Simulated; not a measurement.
**Relaxation of Zn3Sb2**

The start is Zn3Sb2, a known structure type filled with other elements, at an estimated volume. Where does it settle when we relax cell and atoms, and what is it like there?

Program: an electronic-structure code. Level of theory: DFT, r2SCAN, no spin polarisation, plane waves, PAW. These are calculated values, not measurements.

## Step 1: The cell

Cell: a = 4.573 Å, b = 4.574 Å, c = 7.230 Å, α = 89.99°, β = 89.99°, γ = 120.01°. Nearest neighbours (Å): Zn1: 4 Sb at 2.71 to 3.01, 1 Zn at 3.09; Zn2: 4 Sb at 2.73 to 3.03, 1 Zn at 3.09; Sb3: 7 Zn at 2.73 to 3.14; Sb4: 4 Zn at 2.71 to 2.89; Zn5: 6 Sb at 2.98 to 3.22.

The coordinates stand in the input below.

The first density is read from a saved solution for the starting cell.

## Step 2: The walk to rest

input.yaml

```yaml
crystal:
  lattice:
    - [4.57302312, -0.0007709, 0.00026662]
    - [-2.28717861, 3.96079932, 0.00045735]
    - [0.0004214, 0.00107846, 7.22975326]
  atoms:
    - { symbol: Zn, position: [0.3584, 0.705732, 0.639313] }
    - { symbol: Zn, position: [0.674737, 0.331917, 0.384994] }
    - { symbol: Sb, position: [0.298778, 0.662198, 0.223845] }
    - { symbol: Sb, position: [0.664942, 0.34961, 0.765433] }
    - { symbol: Zn, position: [0.994957, 0.012113, 0.016844] }
kpoints:
  mp_grid: { grid: [5, 5, 3], shift: [0.0, 0.0, 0.0] }
magnetization:
  spin_polarized: false
scf:
  occupations: { method: fermi_dirac, width: 0.0126 }
  lower_state_search: "off"
hamiltonian:
  pseudopotentials: { kind: paw }
  xc: r2scan
basis:
  ecutwfc: 500
  fft_grid_basis: typed
relax:
  max_steps: 40
  cell: { p_target: 0.0 }
  f_tol: 0.03
output:
  forces: true
  stress: true
  eigenvalues: true
  populations: true
  elf: true
  write_potential: true
  volumetric_format: npy
  dos:
    e_range: [-12, 8]
    de: 0.05
    projected: { site_lists: { Sb: [Sb], Zn: [Zn] } }
  bader: false
checkpoint:
  read: saved_state
```

Launch:

```bash
$ dft run input.yaml --threads 2 --pin off --max-ram 2560MiB --backend cpu --events-out ev --progress --plain --runs-dir out
```

Log (excerpt; [...] marks lines left out):

```text
Warning: RAYON_NUM_THREADS=2 ignored (pool sized by the plan → 2); use --threads N
[...]
Pseudopotentials: kind: paw
Pseudopotential: Zn, paw, valence charge 12, recommended cutoff 500 eV (meta_gga), Zn.paw
Pseudopotential: Sb, paw, valence charge 15, recommended cutoff 500 eV (meta_gga), Sb.paw
Functional definition: r2SCAN
[...]
Crystal: 5 atoms, lattice volume = 130.939 Å³
Basis set: ecut = 500 eV, 3345 PW (Γ), exchange–correlation on 144×144×216 points (64 copies of the dense FFT grid, shifted against one another)
Bands: 40, of which v1, the nominal top of the filled ones, is band 33 counted from 1 (32 counted from 0)
Symmetry: 1 space group operations
Space group: P1 (ITA 1), of the structure as read, at distance tolerance 5.1e-5 Å
k-points: 38 of 75 (time reversal used)
[...]
SCF iter   1: F=-22974.452372 eV  HF=-22974.447782 eV  |F-HF|=4.59e-3  |Δ(HF+E_count)|=         —  Δρ=9.06e-4  dr2=2.31e-4  dr2_τ=3.48e-4  ethr=5.83e-7  ⟨swp⟩=3.1  Hψ=11231  notcnv=0
[...]
relax step   1: F+E_penalty+E_count = -22974.45253236 eV  Δ(F+E_penalty+E_count) = +0.000e0 eV  max|allowed force component| = 2.582e-1 eV/Å  Δτ_max = 0.0000 Å  P = -5.807 GPa  Ω = 130.939 Å³  (5 SCF iters, dr2 threshold 1.00e-7 eV, accepted)
[...]
relax step   4: F+E_penalty+E_count = -22975.08437019 eV  Δ(F+E_penalty+E_count) = -3.083e-2 eV  max|allowed force component| = 8.753e-2 eV/Å  Δτ_max = 0.0691 Å  P = +0.394 GPa  Ω = 109.726 Å³  energy of the carried Pulay correction = +3.295e-3 eV  (8 SCF iters, dr2 threshold 5.00e-7 eV, accepted)
[...]
relax step   7: F+E_penalty+E_count = -22975.09166596 eV  Δ(F+E_penalty+E_count) = -1.008e-4 eV  max|allowed force component| = 1.040e-2 eV/Å  Δτ_max = 0.0055 Å  P = -0.030 GPa  Ω = 110.744 Å³  energy of the carried Pulay correction = +3.124e-3 eV  (8 SCF iters, dr2 threshold 1.15e-8 eV, accepted)
[...]
relax step  10: F+E_penalty+E_count = -22975.09091826 eV  Δ(F+E_penalty+E_count) = +1.478e-3 eV  max|allowed force component| = 8.287e-2 eV/Å  Δτ_max = 0.1657 Å  P = +0.281 GPa  Ω = 111.371 Å³  energy of the carried Pulay correction = +3.019e-3 eV  (10 SCF iters, dr2 threshold 4.02e-8 eV, [...]
relax step  12: F+E_penalty+E_count = -22975.09618212 eV  Δ(F+E_penalty+E_count) = -2.301e-3 eV  max|allowed force component| = 4.145e-2 eV/Å  Δτ_max = 0.0989 Å  P = +0.074 GPa  Ω = 111.905 Å³  energy of the carried Pulay correction = +2.930e-3 eV  (10 SCF iters, dr2 threshold 1.91e-8 eV, accepted)
relax step  13: F+E_penalty+E_count = -22975.10322792 eV  Δ(F+E_penalty+E_count) = -7.046e-3 eV  max|allowed force component| = 1.310e-1 eV/Å  Δτ_max = 0.1270 Å  P = +0.129 GPa  Ω = 112.716 Å³  energy of the carried Pulay correction = +2.796e-3 eV  (9 SCF iters, dr2 threshold 3.51e-7 eV, accepted)
```

## Step 3: The log goes on

The log, continued:

```text
relax step  14: F+E_penalty+E_count = -22975.10428327 eV  Δ(F+E_penalty+E_count) = -1.055e-3 eV  max|allowed force component| = 3.295e-1 eV/Å  Δτ_max = 0.1954 Å  P = -0.045 GPa  Ω = 114.337 Å³  energy of the carried Pulay correction = +2.530e-3 eV  (9 SCF iters, dr2 threshold 5.00e-7 eV, accepted)
relax step  15: F+E_penalty+E_count = -22975.09614608 eV  Δ(F+E_penalty+E_count) = +8.137e-3 eV  max|allowed force component| = 3.084e-1 eV/Å  Δτ_max = 0.1272 Å  P = -0.076 GPa  Ω = 114.582 Å³  energy of the carried Pulay correction = +2.490e-3 eV  (8 SCF iters, dr2 threshold 5.00e-7 eV, rejected (line search))
relax step  16: F+E_penalty+E_count = -22975.13313416 eV  Δ(F+E_penalty+E_count) = -2.885e-2 eV  max|allowed force component| = 2.534e-1 eV/Å  Δτ_max = 0.0636 Å  P = -0.026 GPa  Ω = 114.177 Å³  energy of the carried Pulay correction = +2.556e-3 eV  (13 SCF iters, accepted)
relax step  17: F+E_penalty+E_count = -22975.16230777 eV  Δ(F+E_penalty+E_count) = -2.917e-2 eV  max|allowed force component| = 6.832e-2 eV/Å  Δτ_max = 0.0986 Å  P = +0.045 GPa  Ω = 114.236 Å³  energy of the carried Pulay correction = +2.547e-3 eV  (9 SCF iters, dr2 threshold 5.00e-7 eV, accepted)
relax step  18: F+E_penalty+E_count = -22975.16634258 eV  Δ(F+E_penalty+E_count) = -4.035e-3 eV  max|allowed force component| = 1.666e-1 eV/Å  Δτ_max = 0.1495 Å  P = -0.210 GPa  Ω = 115.193 Å³  energy of the carried Pulay correction = +2.391e-3 eV  (9 SCF iters, dr2 threshold 2.92e-7 eV, accepted)
relax step  19: F+E_penalty+E_count = -22975.19895991 eV  Δ(F+E_penalty+E_count) = -3.262e-2 eV  max|allowed force component| = 1.149e-1 eV/Å  Δτ_max = 0.2000 Å  P = +0.377 GPa  Ω = 115.546 Å³  energy of the carried Pulay correction = +2.334e-3 eV  (8 SCF iters, dr2 threshold 5.00e-7 eV, accepted)
relax step  20: F+E_penalty+E_count = -22975.24640606 eV  Δ(F+E_penalty+E_count) = -4.745e-2 eV  max|allowed force component| = 1.563e-1 eV/Å  Δτ_max = 0.1955 Å  P = +0.504 GPa  Ω = 117.780 Å³  energy of the carried Pulay correction = +1.978e-3 eV  (9 SCF iters, dr2 threshold 5.00e-7 eV, accepted)
relax step  21: F+E_penalty+E_count = -22975.28991811 eV  Δ(F+E_penalty+E_count) = -4.351e-2 eV  max|allowed force component| = 2.186e-1 eV/Å  Δτ_max = 0.1955 Å  P = +0.384 GPa  Ω = 120.033 Å³  energy of the carried Pulay correction = +1.624e-3 eV  (8 SCF iters, dr2 threshold 5.00e-7 eV, accepted)
relax step  22: F+E_penalty+E_count = -22975.28551342 eV  Δ(F+E_penalty+E_count) = +4.405e-3 eV  max|allowed force component| = 3.496e-1 eV/Å  Δτ_max = 0.1926 Å  P = -0.949 GPa  Ω = 126.706 Å³  energy of the carried Pulay correction = +6.140e-4 eV  (9 SCF iters, dr2 threshold 5.00e-7 eV, rejected (line search))
relax step  23: F+E_penalty+E_count = -22975.33103457 eV  Δ(F+E_penalty+E_count) = -4.112e-2 eV  max|allowed force component| = 1.634e-1 eV/Å  Δτ_max = 0.0915 Å  P = -0.372 GPa  Ω = 122.790 Å³  energy of the carried Pulay correction = +1.200e-3 eV  (13 SCF iters, accepted)
relax step  24: F+E_penalty+E_count = -22975.34336839 eV  Δ(F+E_penalty+E_count) = -1.233e-2 eV  max|allowed force component| = 5.487e-2 eV/Å  Δτ_max = 0.1000 Å  P = -0.099 GPa  Ω = 123.367 Å³  energy of the carried Pulay correction = +1.113e-3 eV  (8 SCF iters, dr2 threshold 5.00e-7 eV, accepted)
relax step  25: F+E_penalty+E_count = -22975.34320128 eV  Δ(F+E_penalty+E_count) = +1.671e-4 eV  max|allowed force component| = 7.034e-2 eV/Å  Δτ_max = 0.0204 Å  P = -0.051 GPa  Ω = 123.511 Å³  energy of the carried Pulay correction = +1.091e-3 eV  (6 SCF iters, dr2 threshold 4.94e-7 eV, rejected (line search))
relax step  26: F+E_penalty+E_count = -22975.34452917 eV  Δ(F+E_penalty+E_count) = -1.161e-3 eV  max|allowed force component| = 2.023e-2 eV/Å  Δτ_max = 0.0070 Å  P = -0.020 GPa  Ω = 123.339 Å³  energy of the carried Pulay correction = +1.117e-3 eV  (12 SCF iters, accepted)
relax step  27: F+E_penalty+E_count = -22975.34469920 eV  Δ(F+E_penalty+E_count) = -1.700e-4 eV  max|allowed force component| = 1.792e-2 eV/Å  Δτ_max = 0.0114 Å  P = +0.006 GPa  Ω = 123.120 Å³  energy of the carried Pulay correction = +1.150e-3 eV  (7 SCF iters, dr2 threshold 4.93e-8 eV, accepted)
relax step  28: F+E_penalty+E_count = -22975.34495858 eV  Δ(F+E_penalty+E_count) = -2.594e-4 eV  max|allowed force component| = 6.812e-3 eV/Å  Δτ_max = 0.0280 Å  P = +0.000 GPa  Ω = 123.230 Å³  energy of the carried Pulay correction = +1.134e-3 eV  (8 SCF iters, dr2 threshold 3.18e-8 eV, accepted)
Basis set: ecut = 500 eV, 3115 PW (Γ), exchange–correlation on 144×128×216 points (64 copies of the dense FFT grid, shifted against one another)
Initial wavefunctions: pseudopotential atomic-orbital guess (no wavefunctions were taken with the density)
iter 1 solved again at ethr=5.91e-7 eV; its pass at ethr=3.10e-3 eV (dr2=3.90e-4 eV) is discarded
SCF iter   1: F=-22975.344364 eV  HF=-22975.344273 eV  |F-HF|=9.15e-5  |Δ(HF+E_count)|=         —  Δρ=9.99e-5  dr2=1.02e-6  dr2_τ=1.44e-6  ethr=5.91e-7  ⟨swp⟩=3.0  Hψ=11174  notcnv=0
preconditioner: auto → Resta (q_TF=auto, 2.459 Å⁻¹)  ε∞=5.8  [insulator: Δε(μ)=0.117 eV  Ē_g=10.365 eV  σ=0.013 eV  W_gap=0.98  n_scr=34 (ndim 8)  ℏωp=22.7 eV  f_vac=0.068  D(μ)=0.07/eV (n_scr^D=0)  ε∞_Penn≈5.8]
SCF iter   2: F=-22975.344362 eV  HF=-22975.344343 eV  |F-HF|=1.85e-5  |Δ(HF+E_count)|=   7.06e-5  Δρ=6.33e-5  dr2=1.18e-6  dr2_τ=4.78e-7  ethr=1.54e-9  ⟨swp⟩=2.0  Hψ=2747  notcnv=0
SCF iter   3: F=-22975.344362 eV  HF=-22975.344361 eV  |F-HF|=1.20e-6  |Δ(HF+E_count)|=   1.75e-5  Δρ=1.49e-5  dr2=2.64e-8  dr2_τ=4.04e-8  ethr=1.54e-9  ⟨swp⟩=2.0  Hψ=2394  notcnv=0
SCF iter   4: F=-22975.344362 eV  HF=-22975.344362 eV  |F-HF|=1.38e-8  |Δ(HF+E_count)|=   1.37e-6  Δρ=1.79e-6  dr2=1.55e-9  dr2_τ=2.60e-10  ethr=4.00e-11  ⟨swp⟩=2.0  Hψ=2397  notcnv=0
SCF iter   5: F=-22975.344362 eV  HF=-22975.344362 eV  |F-HF|=1.35e-9  |Δ(HF+E_count)|=   1.47e-8  Δρ=9.26e-7  dr2=4.35e-10  dr2_τ=5.59e-11  ethr=2.35e-12  ⟨swp⟩=2.0  Hψ=2750  notcnv=0
SCF iter   6: F=-22975.344362 eV  HF=-22975.344362 eV  |F-HF|=6.48e-10  |Δ(HF+E_count)|=  8.33e-10  Δρ=5.23e-7  dr2=1.39e-10  dr2_τ=2.32e-11  ethr=1.00e-12  ⟨swp⟩=2.0  Hψ=2390  notcnv=0
SCF iter   7: F=-22975.344362 eV  HF=-22975.344362 eV  |F-HF|=2.76e-10  |Δ(HF+E_count)|=  5.31e-10  Δρ=2.19e-7  dr2=2.13e-11  dr2_τ=6.86e-12  ethr=1.00e-12  ⟨swp⟩=6.8  Hψ=7630  notcnv=0
SCF 29 converged in 7 iterations: F = -22975.344362 eV  dr2 = 2.13e-11
relax step  29: F+E_penalty+E_count = -22975.34436200 eV  Δ(F+E_penalty+E_count) = +5.966e-4 eV  max|allowed force component| = 6.790e-3 eV/Å  Δτ_max = 0.0000 Å  P = -0.009 GPa  Ω = 123.230 Å³  stress off target by 4.40e-2 GPa  SCF on the basis re-selected at this cell (its energy is not comparable with the rows above)  (7 SCF iters)
basis re-selected at this cell: Δ(F+E_penalty+E_count) = +5.966e-4 eV, ΔP = -0.010 GPa vs the last step (what re-selecting the basis moved, of the pressure what is left beyond the Pulay correction that the steps carried, after the strain that the cell walked since its last selection, with what the two solves' SCF thresholds leave and, on support functions, any second-order correction that the steps lacked; it is no measure of the basis error at this ecutwfc). The dense FFT grid was sized anew with the basis: this SCF ran on 36×32×54 points, the steps before it on 36×36×54, so part of this shift can come from that change (see relax.cell in the input reference). This SCF's stress stands 4.40e-2 GPa from its target on what of the cell is left free (relax.cell.stress_tol is 5.00e-2 GPa) and its largest allowed force component is 6.79e-3 eV/Å (relax.f_tol is 3.00e-2 eV/Å): within both
SCF converged after 7 iterations
Free energy (F): -22975.344362 eV
Harris-Foulkes:  -22975.344362 eV  (|F-HF|=2.76e-10)
Internal energy: -22975.344298 eV  (E = F + TS)
E sigma→0 (E₀):  -22975.344330 eV
Entropy (-TS):   -0.000064 eV (-0.013 meV/atom)
Fermi energy:    8.469403 eV
--- Per-component energies (eV) ---
  E_band       = -363.450519
  E_kinetic    = 804.158818
  E_local      = -9162.732845  (includes V_loc(G=0)·N_el)
  E_nonlocal   = 2575.365637
  E_hartree    = 4001.449414
  E_xc         = -625.937848
  E_vxc        = -365.806353  (∫ρ·V_xc dr)
  E_paw        = -14750.986002  (= ΣΔE_a)
  E_vpaw       = -2240.236651  (= ΣTr[D̂ρ^β])
  E_aug_tail   = -0.000159  (compensation charges beyond the density's cutoff)
  E_vtau       = 22.902163  (kinetic-family band-sum trace: ∫τ·v_τ [+ j·A + Jᵃ·Aᵃ] dr)
  E_ewald      = -5817.125531
  E_core_change = 0.464218  (= ΣΔE_core)
  E_smearing   = -0.000064  (= −TS)
  E_closure    = -0.000000  (closes the sum)
  Σ components = -22975.344362   (vs F -22975.344362, Δ=0.00e0)
--- Forces (eV/Å), atoms counted from 1 ---
  atom   1  Zn    -0.00207083     0.00237421     0.00071391
  atom   2  Zn     0.00473540    -0.00679003     0.00138074
  atom   3  Sb    -0.00201337     0.00201256    -0.00291406
  atom   4  Sb     0.00199192     0.00049475    -0.00071091
  atom   5  Zn    -0.00264502     0.00190975     0.00152754
  max |Σ_I F_I| component: 2.78e-6 eV/Å
--- Stress (GPa, compression-positive) ---
       -0.036710       0.019491       0.006652
        0.019491       0.015046       0.002747
        0.006652       0.002747      -0.006727
  P = ⅓ Tr σ = -0.0095 GPa (-0.095 kbar)
--- Band table (eV; the first three rows and the last of 38) ---
  k-point 0: bands = ["-21.4354", "-21.4337", "-21.4144", "-21.4097", "-21.3940", "-21.2672", "-21.2452", "-21.2322", "-21.1923", "-21.1783", "-3.5477", "-2.1267", "-0.0666", "-0.0512", "0.0431", "0.0912", "0.1134", "0.2989", "0.3251", "0.3521", "0.3966", "0.4263", "0.5476", "0.5502", "0.6551", "0.7494", "0.7567", "1.9944", "6.9494", "7.1185", "7.5774", "8.0151", "8.4178", "8.7166", "9.6618", "11.1652", "11.3856", "11.7931", "12.8121", "12.9238"]
  k-point 1: bands = ["-21.4354", "-21.4337", "-21.4145", "-21.4097", "-21.3940", "-21.2672", "-21.2451", "-21.2322", "-21.1923", "-21.1783", "-3.3291", "-2.5202", "-0.1630", "-0.0414", "0.0369", "0.0845", "0.1150", "0.2962", "0.3278", "0.3323", "0.3999", "0.4162", "0.5424", "0.5695", "0.6622", "0.7051", "0.7410", "3.1536", "5.6997", "7.2855", "7.3171", "7.6079", "8.1656", "8.6648", "9.9902", "11.2642", "11.6527", "12.1055", "12.5393", "12.8032"]
  k-point 2: bands = ["-21.4343", "-21.4334", "-21.4144", "-21.4101", "-21.3933", "-21.2666", "-21.2452", "-21.2325", "-21.1910", "-21.1782", "-3.2338", "-1.9630", "-0.0654", "-0.0145", "0.0373", "0.1096", "0.1448", "0.3028", "0.3313", "0.3596", "0.3992", "0.4621", "0.5502", "0.5766", "0.6472", "0.7159", "0.8073", "2.3606", "4.4996", "5.9489", "6.7918", "7.3890", "7.6983", "9.7773", "10.2638", "10.8394", "11.5511", "12.3775", "12.6895", "12.9670"]
  k-point 37: bands = ["-21.4344", "-21.4324", "-21.4141", "-21.4098", "-21.3930", "-21.2658", "-21.2456", "-21.2322", "-21.1910", "-21.1771", "-2.5172", "-2.0911", "-0.1580", "-0.0283", "0.0570", "0.1334", "0.2243", "0.3080", "0.3463", "0.3671", "0.3997", "0.4910", "0.5827", "0.6220", "0.6483", "0.7239", "0.8038", "2.8073", "3.8638", "4.6412", "5.4625", "6.2153", "6.8049", "9.3244", "10.7450", "11.2785", "11.8202", "12.3677", "12.7452", "13.6394"]
--- Relaxed structure (28 steps of the walk, 24 accepted, 1 SCFs on fresh bases) ---
  F+E_penalty+E_count = -22975.34436200 eV   max|allowed force component| = 6.790e-3 eV/Å   (the final SCF, on the basis selected at the relaxed cell)
  cell:  # Å, volume = 123.2299 Å³
    - [4.445508917151342, 0.06567887656103684, 0.08646200846081196]
    - [-2.1658760885280897, 3.7510129163818426, 0.002141247611241675]
    - [0.1367043947807955, 0.08279333547218747, 7.331124742092951]
  atoms:
    - { symbol: Zn, position: [0.5106692093990519, 0.7667127659146538, 0.6213171819328146] }
    - { symbol: Zn, position: [0.6572851520618841, 0.345352532311875, 0.3943985549966068] }
    - { symbol: Sb, position: [0.32098643031603674, 0.6787347346672353, 0.2794213066430885] }
    - { symbol: Sb, position: [0.868834822354764, 0.4448252524254387, 0.7731440453624606] }
    - { symbol: Zn, position: [0.6340383858682634, -0.17405528531920209, -0.037852088934970766] }
--- Löwdin populations: 5 sites ---
  site symbol       q [e]
     0     Zn     10.9204
     1     Zn     10.9117
     2     Sb     16.2079
     3     Sb     16.3016
     4     Zn     10.9265
  spilling = 0.011088 (of n_electrons = 66.000000)
```

Run time: 30 min. Hardware: 2 threads of Arm Neoverse N1, shared host; peak memory 0.91 GiB.

The steps of the relaxation:

```tsv
step	energy from step 1 (eV/cell)	largest force component (eV/Å)	pressure (GPa)	volume (Å³)
1	0.0000	0.2582	-5.81	130.94
2	-0.4640	0.3119	-1.83	117.26
3	-0.6010	0.2187	1.12	109.15
4	-0.6318	0.0875	0.39	109.73
5	-0.6376	0.0277	-0.06	110.83
6	-0.6390	0.0280	0.01	110.69
7	-0.6391	0.0104	-0.03	110.74
8	-0.6392	0.0089	-0.02	110.76
9	-0.6399	0.0165	0.06	110.90
10x	-0.6384	0.0829	0.28	111.37
11	-0.6413	0.0185	-0.01	111.39
12	-0.6437	0.0415	0.07	111.90
13	-0.6507	0.1310	0.13	112.72
14	-0.6518	0.3295	-0.05	114.34
15x	-0.6436	0.3084	-0.08	114.58
16	-0.6806	0.2534	-0.03	114.18
17	-0.7098	0.0683	0.05	114.24
18	-0.7138	0.1666	-0.21	115.19
19	-0.7464	0.1149	0.38	115.55
20	-0.7939	0.1563	0.50	117.78
21	-0.8374	0.2186	0.38	120.03
22x	-0.8330	0.3496	-0.95	126.71
23	-0.8785	0.1634	-0.37	122.79
24	-0.8908	0.0549	-0.10	123.37
25x	-0.8907	0.0703	-0.05	123.51
26	-0.8920	0.0202	-0.02	123.34
27	-0.8922	0.0179	0.01	123.12
28	-0.8924	0.0068	0.00	123.23
29	-0.8918	0.0068	-0.01	123.23
```

Step 1 is the start. Step 29 repeats the geometry before on a plane-wave basis chosen anew for that cell, so the energy can jump there without any move; the table keeps such jumps. 4 steps were tried and not accepted (marked x).

| input's cell | before | after | change |
| --- | --- | --- | --- |
| a (Å) | 4.573 | 4.447 | -2.8 % |
| b (Å) | 4.574 | 4.331 | -5.3 % |
| c (Å) | 7.230 | 7.333 | +1.4 % |
| α (°) | 89.99 | 89.95 | -0.04° |
| β (°) | 89.99 | 87.81 | -2.19° |
| γ (°) | 120.01 | 119.15 | -0.86° |
| volume (Å³/atom) | 26.19 | 24.65 | -5.9 % |

Largest move: Zn5, 1.48 Å, apart from the change of the cell.

## Step 4: Density of states

Counts of states in windows (eV from the Fermi level; tetrahedra), total and projected:

```tsv
from	to	total	Sb p	Zn s	Zn d
-9.0	-8.0	18.14	0.34	0.17	17.52
-8.0	-7.0	11.87	0.14	0.12	11.33
-7.0	-6.0	0.84	0.37	0.29	0.10
-6.0	-5.0	2.16	1.05	0.67	0.17
-5.0	-4.0	1.15	0.64	0.29	0.06
-4.0	-3.0	1.95	1.36	0.30	0.07
-3.0	-2.0	2.86	2.30	0.21	0.08
-2.0	-1.0	2.58	2.16	0.10	0.07
-1.0	0.0	0.47	0.41	0.01	0.02
0.0	1.0	1.42	0.36	0.54	0.01
1.0	2.0	2.07	0.53	0.63	0.01
2.0	3.0	2.48	0.66	0.65	0.01
3.0	4.0	3.14	0.55	0.44	0.01
```

On the mesh the valence top lies at -0.05 eV and the conduction bottom at 0.07 eV on this scale.

## Step 5: Charges

Gathered by element (positive charge: electrons given up): Löwdin charges also hold the electrons that the projection spills.

```tsv
element	atoms	Löwdin charge (e)
Zn	3	+1.07 to +1.09
Sb	2	-1.30 to -1.21
```

The Löwdin projection spills 1.1 % of the electrons and depends on the orbitals chosen; where it disagrees with Bader's partition, neither is an observable.

## Step 6: Fields in real space

Maps in the plane spanned by a and b at height 0.621 along c (axes of the input's cell), one cell: a runs left to right (13 points from zero), b bottom to top (13 points), 119° apart. Near the nuclei they are pseudo-fields.

Valence density. Ten steps from '0' (0.02 e/Å³) to '9' (39.30 e/Å³), finer at the low end (step k begins (100^(k/10) - 1)/99 of the way up):
```
0000002332100
0000025862100
0000149952000
0001258631000
1001234210001
1100111100111
1000000001111
0000000001111
0000000001110
0000000000100
0000000000000
0000000000000
0000000111000
```

ELF. Values, 13 rows by 13 columns:
```
0.08 0.07 0.08 0.13 0.18 0.18 0.18 0.09 0.08 0.16 0.17 0.16 0.11
0.19 0.20 0.22 0.23 0.19 0.18 0.03 0.00 0.01 0.14 0.17 0.18 0.19
0.38 0.39 0.38 0.27 0.20 0.06 0.00 0.00 0.02 0.17 0.18 0.30 0.36
0.50 0.52 0.47 0.25 0.18 0.03 0.00 0.01 0.12 0.18 0.34 0.49 0.51
0.52 0.57 0.51 0.24 0.18 0.09 0.07 0.14 0.18 0.34 0.55 0.56 0.51
0.49 0.57 0.50 0.25 0.20 0.20 0.19 0.19 0.34 0.56 0.59 0.50 0.45
0.49 0.56 0.45 0.27 0.19 0.18 0.20 0.33 0.51 0.60 0.53 0.44 0.43
0.52 0.49 0.34 0.21 0.17 0.18 0.25 0.40 0.55 0.58 0.51 0.45 0.46
0.48 0.34 0.18 0.10 0.09 0.13 0.25 0.41 0.55 0.59 0.55 0.52 0.52
0.33 0.16 0.06 0.04 0.05 0.11 0.24 0.41 0.54 0.60 0.60 0.56 0.48
0.15 0.05 0.02 0.02 0.04 0.11 0.25 0.39 0.48 0.52 0.51 0.44 0.31
0.06 0.02 0.01 0.02 0.06 0.14 0.24 0.28 0.26 0.26 0.28 0.25 0.16
0.05 0.03 0.03 0.05 0.11 0.18 0.18 0.18 0.18 0.18 0.17 0.17 0.11
```

Atoms within 0.2 Å of the plane, in fractions of a and b: Zn at (0.51, 0.77).

Along short contacts, where the density is least:

```tsv
contact	length (Å)	minimum at (fraction)	density (e/Å³)	ELF
Zn1–Zn5	2.566	0.50	0.250	0.26
Sb3–Zn5	2.577	0.55	0.410	0.52
```

```
fraction  Zn1–Zn5  Sb3–Zn5
     0.2     3.74     5.07
     0.3    0.811     1.27
     0.4    0.334    0.596
     0.5     0.25    0.429
     0.6    0.329    0.437
     0.7    0.805     0.83
     0.8     3.74     3.65
```

(Smooth valence density in e/Å³ at fractions of each contact.)

## Step 7: Outcome

| quantity | value |
| --- | --- |
| moves | 23 |
| energy gained | 178.5 meV/atom |
| largest move | 1.48 Å (Zn5) |
| space group (0.01 Å), before / after | P1 / P1 |
| cell | a = 4.447 Å, b = 4.331 Å, c = 7.333 Å, α = 89.95°, β = 87.81°, γ = 119.15° |
| volume | 24.65 Å³/atom (-5.9 %) |
| pressure at the end | -0.01 GPa |
| formation energy (elements from separate runs) | -0.02 eV/atom |
| gap (mesh) | 0.12 eV, indirect |
| least direct gap | 0.30 eV |

**Reading.** The volume shrank by 5.9 %, and the largest move of an atom is 1.48 Å apart from the change of the cell; the energy fell by 178.5 meV per atom. It is gapped: 0.12 eV, with the least direct gap at 0.30 eV. The run has no spin-orbit coupling, which matters for the gap with elements this heavy. Set against separate runs on the elements (Zn hcp, Sb A7 rhombohedral), it forms at -0.02 eV per atom, too near zero to call.
